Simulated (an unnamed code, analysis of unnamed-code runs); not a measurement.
# Does Rb_Sr go to the (111) surface of SrCl2?, part 2 of 3

Question: does neutral Rb_Sr prefer the (111) surface of SrCl2 or the inside, and by how much? The same defect is put at one site in each of several layers from the top towards the middle of one slab. Model: a cell of 36 host atoms with 1 Sr taken out and 1 Rb put in.

unnamed code; plane-wave PAW DFT, PBE and LDA; a slab with vacuum, neutral defects.

So far. Step 2 (The clean slab): On a dense mesh the slab's energy differs by under 1 meV an atom, so the sampling is kept; the layers are compared at one sampling, where most of this error should cancel, which was not tested. Step 3 (Does the supercell reconstruct?): Atoms end at most 0.01 Å from the small cell's positions, so the small cell's structure is at least a local minimum.

## 4. The defect, layer by layer

Level of this step: plane-wave PAW DFT, PBE, periodic cell with vacuum; relaxation of a neutral defect in a slab (unnamed code).

Each layer's defect is relaxed from random displacements. Layer 1 is shown in full.

Input file layer1_M1.relax/input.yaml:

```yaml
crystal:
  lattice:
    - [9.89878, 0.0, 0.0]
    - [4.94939, 8.572596, 0.0]
    - [0.0, 0.0, 23.0]
  atoms:
    - { symbol: Sr, position: [0.00122933, -0.00168847, 0.67722253] }
    - { symbol: Sr, position: [0.33455489, 0.33169269, 0.32348153] }
    - { symbol: Sr, position: [0.16787821, 0.16521412, 0.50044702] }
    - { symbol: Cl, position: [0.16813183, 0.1651347, 0.36774934] }
    - { symbol: Cl, position: [0.00122762, -0.00142436, 0.54527649] }
    - { symbol: Cl, position: [0.33486708, 0.33175101, 0.72637425] }
    - { symbol: Cl, position: [0.33449342, 0.33191882, 0.4555984] }
    - { symbol: Cl, position: [0.1681372, 0.16510922, 0.633063] }
    - { symbol: Cl, position: [0.00116357, -0.00150194, 0.27467444] }
    - { symbol: Sr, position: [0.00137286, 0.49823746, 0.67731257] }
    - { symbol: Sr, position: [0.33484122, 0.83158001, 0.32366432] }
    - { symbol: Sr, position: [0.16767738, 0.66532162, 0.50036184] }
    - { symbol: Cl, position: [0.16780437, 0.66490264, 0.36775397] }
    - { symbol: Cl, position: [0.00138317, 0.49830535, 0.5452721] }
    - { symbol: Cl, position: [0.3347931, 0.83174436, 0.72619213] }
    - { symbol: Cl, position: [0.33460604, 0.83166428, 0.45551411] }
    - { symbol: Cl, position: [0.16786722, 0.66508214, 0.63302593] }
    - { symbol: Cl, position: [0.00119094, 0.4983974, 0.27444322] }
    - { symbol: Sr, position: [0.50135573, -0.00144321, 0.67731728] }
    - { symbol: Sr, position: [0.83459185, 0.33199564, 0.32360745] }
    - { symbol: Sr, position: [0.66764824, 0.16558297, 0.50048507] }
    - { symbol: Cl, position: [0.66761462, 0.16535262, 0.36779544] }
    - { symbol: Cl, position: [0.50136236, -0.0015503, 0.54522303] }
    - { symbol: Cl, position: [0.83468426, 0.33168272, 0.72621467] }
    - { symbol: Cl, position: [0.83463157, 0.33190106, 0.45549244] }
    - { symbol: Cl, position: [0.66790942, 0.16508637, 0.63310927] }
    - { symbol: Cl, position: [0.5015296, -0.0017847, 0.27449458] }
    - { symbol: Rb, position: [0.50130467, 0.4985189, 0.67728553] }
    - { symbol: Sr, position: [0.83456199, 0.83201377, 0.32353937] }
    - { symbol: Sr, position: [0.66806824, 0.66515053, 0.50052584] }
    - { symbol: Cl, position: [0.66818147, 0.66515793, 0.36780046] }
    - { symbol: Cl, position: [0.50127201, 0.49871085, 0.54534178] }
    - { symbol: Cl, position: [0.83473929, 0.83173698, 0.72634743] }
    - { symbol: Cl, position: [0.83466294, 0.83192315, 0.45558813] }
    - { symbol: Cl, position: [0.66817536, 0.66510273, 0.63305714] }
    - { symbol: Cl, position: [0.50120402, 0.49866387, 0.27466861] }
basis:
  ecutwfc: 420
  xc_grid: 2
hamiltonian:
  xc: pbe
kpoints:
  mp_grid: { grid: [2, 2, 1] }
magnetization:
  spin_polarized: true
  initial_magnetization: 1
  spin_locking: { lock_magnetization: hard }
scf:
  occupations: { method: fermi_dirac, width: 0.01 }
  max_iter: 100
output:
  forces: true
relax:
  f_tol: 0.03
  max_steps: 90
  random_displacement: { amplitude: 0.05, seed: 6723 }
```

Run with:

```
$ dft run input.yaml --threads 4 --pin off --max-ram 10362MiB --backend cpu --events-out ev --progress --plain --runs-dir out
```

Numbers of over 12 decimals in the logs are rounded to 6 here.

The log of the run:

```text
[...]
Crystal: 36 atoms, lattice volume = 1951.740 Å³
Basis set: ecut = 420 eV, 38177 PW (Γ), exchange–correlation on 144×144×320 points (8 copies of the dense FFT grid, shifted against one another)
Bands: 180, of which v1, the nominal top of the filled ones, is band 144 counted from 1 (143 counted from 0)
Symmetry: 1 space group operations
k-points: 4
[...]
Starting moments: Σ|m| = 1 μB on 36 of 36 sites
[...]
SCF iter   1: F=—  HF=-68249.559537 eV  |F-HF|=—  |Δ(HF+E_count)|=         —  Δρ=1.02e-2 (↑1.02e-2 ↓9.69e-3)  dr2=1.73e1  dr2_m=1.49e-2  M=1.000 μB ∫|m|=1.013 μB  β_m=0.30  ethr=3.10e-3  ⟨swp⟩=15.0  Hψ=9223  notcnv=0  defer=71
[...]
spin=Collinear: LDOS preconditioning applied to the charge; magnetization (m = ρ↑ − ρ↓) channel mixes plain (no charge-response kernel on spin).
SCF iter   2: F=—  HF=-68246.663274 eV  |F-HF|=—  |Δ(HF+E_count)|=    2.90e0  Δρ=6.66e-3 (↑6.66e-3 ↓6.20e-3)  dr2=7.06e0  dr2_m=1.35e-2  M=1.000 μB ∫|m|=1.026 μB  β_m=0.55  ethr=3.10e-3  ⟨swp⟩=3.9  Hψ=2395  notcnv=0  defer=226
[...]
SCF iter  39: F=-68245.277155 eV  HF=-68245.277157 eV  |F-HF|=2.81e-6  |Δ(HF+E_count)|=   3.91e-7  Δρ=4.32e-6 (↑3.35e-6 ↓4.32e-6)  dr2=3.26e-6  dr2_m=3.62e-8  M=1.000 μB ∫|m|=1.038 μB  ethr=2.67e-9  ⟨swp⟩=3.0  Hψ=2974  notcnv=0
at 2 of the mixer's solves, the last at iteration 16, it left a direction of its history that read negative out of its fit and stepped the other way along it
SCF 1 converged in 39 iterations: F = -68245.277155 eV  dr2 = 3.26e-6
[...]
relax step   1: F+E_penalty+E_count = -68245.27715465 eV  Δ(F+E_penalty+E_count) = +0.000e0 eV  max|allowed force component| = 6.943e-1 eV/Å  Δτ_max = 0.0000 Å  (39 SCF iters, dr2 threshold 2.25e-5 eV, accepted)
[...]
relax step   2: F+E_penalty+E_count = -68245.76753375 eV  Δ(F+E_penalty+E_count) = -4.904e-1 eV  max|allowed force component| = 2.732e-1 eV/Å  Δτ_max = 0.1972 Å  (34 SCF iters, dr2 threshold 3.01e-5 eV, accepted)
[...]
relax step   4: F+E_penalty+E_count = -68245.93325726 eV  Δ(F+E_penalty+E_count) = -2.162e-2 eV  max|allowed force component| = 3.346e-2 eV/Å  Δτ_max = 0.2000 Å  (21 SCF iters, accepted)
[...]
relax step   5: F+E_penalty+E_count = -68245.93570046 eV  Δ(F+E_penalty+E_count) = -2.443e-3 eV  max|allowed force component| = 2.774e-2 eV/Å  Δτ_max = 0.0366 Å  (39 SCF iters, accepted)
SCF converged after 39 iterations
Stability checked in part: among states of this total moment the steps that led to this state did not find it unstable. No probe was made; neither looks for a lower state of another moment (fixed_total_moment; see scf.lower_state_search)
Magnetization: 1.0000 μB (144.0000 up, 143.0000 down)
Absolute magnetization: 1.0393 μB (∫|ρ↑−ρ↓|, with the PAW one-centre terms)
[...]
Per-site moments (μB) at R_I (Å): [(-0.000694972, 1.220858), (-9.006534261342904e-5, 1.245093), (0.000197717, 1.226477), [... 33 left out ...]
Free energy (F): -68245.935700 eV
[...]
Internal energy: -68245.926684 eV  (E = F + TS)
E sigma→0 (E₀):  -68245.931192 eV
Entropy (-TS):   -0.009016 eV (-0.250 meV/atom)
Fermi energy:    -1.910490 (↑ 0.685080, ↓ -1.910759) eV
[...]
--- Forces (eV/Å), atoms counted from 1 ---
  atom   1  Sr     0.00502969     0.00266700     0.00840117
  atom   2  Sr    -0.00057037    -0.00078472    -0.02773636
  atom   3  Sr     0.00210134    -0.00067631     0.01415752
  atom   4  Cl    -0.00195496     0.00222084     0.01076986
  atom   5  Cl    -0.00398746    -0.00080232     0.00221672
  atom   6  Cl     0.00622149     0.00434974    -0.00416525
  atom   7  Cl    -0.00159763    -0.00149111     0.00932580
  atom   8  Cl    -0.00099287     0.00075766    -0.02704870
  atom   9  Cl    -0.00541110     0.00202272     0.01441624
  atom  10  Sr     0.00168737    -0.00699298     0.00612475
  atom  11  Sr    -0.00053107     0.00086467    -0.02749597
  atom  12  Sr    -0.00570729     0.00239817    -0.01894288
  atom  13  Cl    -0.00280966     0.00132547     0.00836051
  atom  14  Cl    -0.00162578     0.00358125     0.00284991
[...]
atom  32  Cl    -0.00051081    -0.00006906     0.00809156
  atom  33  Cl     0.00039196    -0.00331330    -0.00827670
  atom  34  Cl     0.00030777     0.00066676     0.00340968
  atom  35  Cl     0.00126243    -0.00038521     0.00738811
  atom  36  Cl     0.00259896    -0.00268243     0.01650253
  max |Σ_I F_I| component: 2.78e-6 eV/Å
--- Relaxed structure (5 steps of the walk, 5 accepted, 0 SCFs on fresh bases) ---
  F+E_penalty+E_count = -68245.93570046 eV   max|allowed force component| = 2.774e-2 eV/Å
  atoms:
    - { symbol: Sr, position: [0.003063, 0.001858, 0.676112] }
    - { symbol: Sr, position: [0.334306, 0.332655, 0.321923] }
    - { symbol: Sr, position: [0.166984, 0.165490, 0.496008] }
    - { symbol: Cl, position: [0.167125, 0.165347, 0.364435] }
    - { symbol: Cl, position: [0.000493, -0.001043, 0.542472] }
    - { symbol: Cl, position: [0.311200, 0.310198, 0.732788] }
    - { symbol: Cl, position: [0.333511, 0.331893, 0.453157] }
    - { symbol: Cl, position: [0.166905, 0.165641, 0.625281] }
    - { symbol: Cl, position: [0.000393, -0.001822, 0.272932] }
    - { symbol: Sr, position: [0.002928, 0.493360, 0.676156] }
    - { symbol: Sr, position: [0.334437, 0.830835, 0.321918] }
    - { symbol: Sr, position: [0.168760, 0.664619, 0.500999] }
    - { symbol: Cl, position: [0.167945, 0.664955, 0.366388] }
    - { symbol: Cl, position: [0.000492, 0.498557, 0.542467] }
    - { symbol: Cl, position: [0.311072, 0.877056, 0.732869] }
    - { symbol: Cl, position: [0.333508, 0.832517, 0.453139] }
    - { symbol: Cl, position: [0.156311, 0.670887, 0.633084] }
    - { symbol: Cl, position: [0.000351, 0.499260, 0.272898] }
    - { symbol: Sr, position: [0.494328, 0.001912, 0.676186] }
    - { symbol: Sr, position: [0.832524, 0.332643, 0.321904] }
    - { symbol: Sr, position: [0.666177, 0.167204, 0.500954] }
    - { symbol: Cl, position: [0.666629, 0.166139, 0.366289] }
    - { symbol: Cl, position: [0.500029, -0.001058, 0.542472] }
[...]
- { symbol: Rb, position: [0.500074, 0.499205, 0.701810] }
    - { symbol: Sr, position: [0.833945, 0.832021, 0.323135] }
    - { symbol: Sr, position: [0.666191, 0.664533, 0.500965] }
[...]
- { symbol: Cl, position: [0.500437, 0.498766, 0.541667] }
    - { symbol: Cl, position: [0.833246, 0.832713, 0.727781] }
    - { symbol: Cl, position: [0.833711, 0.832109, 0.454241] }
    - { symbol: Cl, position: [0.672159, 0.670965, 0.633109] }
    - { symbol: Cl, position: [0.500255, 0.498848, 0.271940] }
```

Run time: 13 min. Hardware: 4 threads of Arm Neoverse V1, shared host; peak memory 6.8 GiB; 50 min of CPU time.

The steps of the relaxation:

| step | energy less that of the first step (eV) | largest force component (eV/Å) |
| --- | --- | --- |
| 1 | 0.0000 | 0.6943 |
| 2 | -0.4904 | 0.2732 |
| 3 | -0.6345 | 0.0881 |
| 4 | -0.6561 | 0.0335 |
| 5 | -0.6585 | 0.0277 |

The atoms that moved most (Å, from the sites as typed, ahead of the random displacement, the mean shift of all atoms taken out):

| atom | dx | dy | dz | length |
| --- | --- | --- | --- | --- |
| Rb28 | -0.001 | 0.003 | 0.570 | 0.570 |
| Cl15 | -0.003 | 0.385 | 0.160 | 0.417 |
| Cl24 | 0.332 | -0.190 | 0.160 | 0.414 |
| Cl6 | -0.333 | -0.188 | 0.154 | 0.412 |
| Cl8 | -0.002 | 0.001 | -0.173 | 0.173 |
| Sr3 | 0.000 | -0.001 | -0.096 | 0.096 |
| Cl17 | -0.078 | 0.047 | 0.007 | 0.091 |
| Cl35 | 0.076 | 0.047 | 0.007 | 0.090 |

The relaxed structure:

```xyz
36
Lattice="9.8988 0.0000 0.0000 4.9494 8.5726 0.0000 0.0000 0.0000 23.0000" Properties=species:S:1:pos:R:3
Sr    0.0395    0.0159   15.5506
Sr    4.9557    2.8517    7.4042
Sr    2.4720    1.4187   11.4082
Cl    2.4727    1.4175    8.3820
Cl   -0.0003   -0.0089   12.4769
Cl    4.6158    2.6592   16.8541
Cl    4.9440    2.8452   10.4226
Cl    2.4720    1.4200   14.3815
Cl   -0.0051   -0.0156    6.2774
Sr    2.4708    4.2294   15.5516
Sr    7.4226    7.1224    7.4041
Sr    4.9600    5.6975   11.5230
Cl    4.9536    5.7004    8.4269
Cl    2.4724    4.2739   12.4767
Cl    7.4201    7.5186   16.8560
Cl    7.4218    7.1368   10.4222
Cl    4.8678    5.7512   14.5609
Cl    2.4745    4.2800    6.2767
Sr    4.9027    0.0164   15.5523
Sr    9.8874    2.8516    7.4038
Sr    7.4219    1.4334   11.5219
Cl    7.4211    1.4242    8.4246
Cl    4.9444   -0.0091   12.4769
Cl   10.2277    2.6562   16.8568
Cl    9.8998    2.8450   10.4219
Cl    7.4210    1.3297   14.5616
Cl    4.9498   -0.0136    6.2762
Rb    7.4209    4.2795   16.1416
Sr   12.3730    7.1326    7.4321
Sr    9.8835    5.6968   11.5222
Cl    9.8914    5.7013    8.4250
Cl    7.4223    4.2757   12.4583
Cl   12.3695    7.1385   16.7390
Cl   12.3712    7.1333   10.4475
Cl    9.9744    5.7519   14.5615
Cl    7.4209    4.2764    6.2546
```

Neighbours of Rb28 at the end:

| atom | distance (Å) |
| --- | --- |
| Cl6 | 3.317 |
| Cl15 | 3.317 |
| Cl24 | 3.320 |
| Cl17 | 3.344 |
| Cl35 | 3.344 |
| Cl26 | 3.346 |
| Cl32 | 3.683 |
| Sr19 | 4.983 |
| Sr1 | 4.983 |
| Sr10 | 4.984 |

All relaxations:

| layer | depth (Å) | moment (μB) | outcome | structures computed | largest displacement from the input (Å) | time |
| --- | --- | --- | --- | --- | --- | --- |
| 1 | 1.13 | 1 | converged | 5 | 0.57 | 13 min |
| 2 | 5.20 | 1 | converged | 4 | 0.23 | 4.8 min |

The relaxation ends 18 meV an atom lower than the displaced start, with a largest force component of 0.028 eV/Å.

(Continued in part 3 of 3.)

[Logs are printed without paths, hosts, clocks, repeated set-up lines and the standing remarks that a program may print on its own settings, such as how far it seeks lower states.]

[Hosts, paths, dates, database ids (printed as entryN), source tags and the programs' standing remarks are cut or masked in the printed files.]

[Maps of the electrostatic potential energy from the unnamed code leave out the sawtooth potential of an applied field or a dipole correction, so their vacuum need not be flat.]
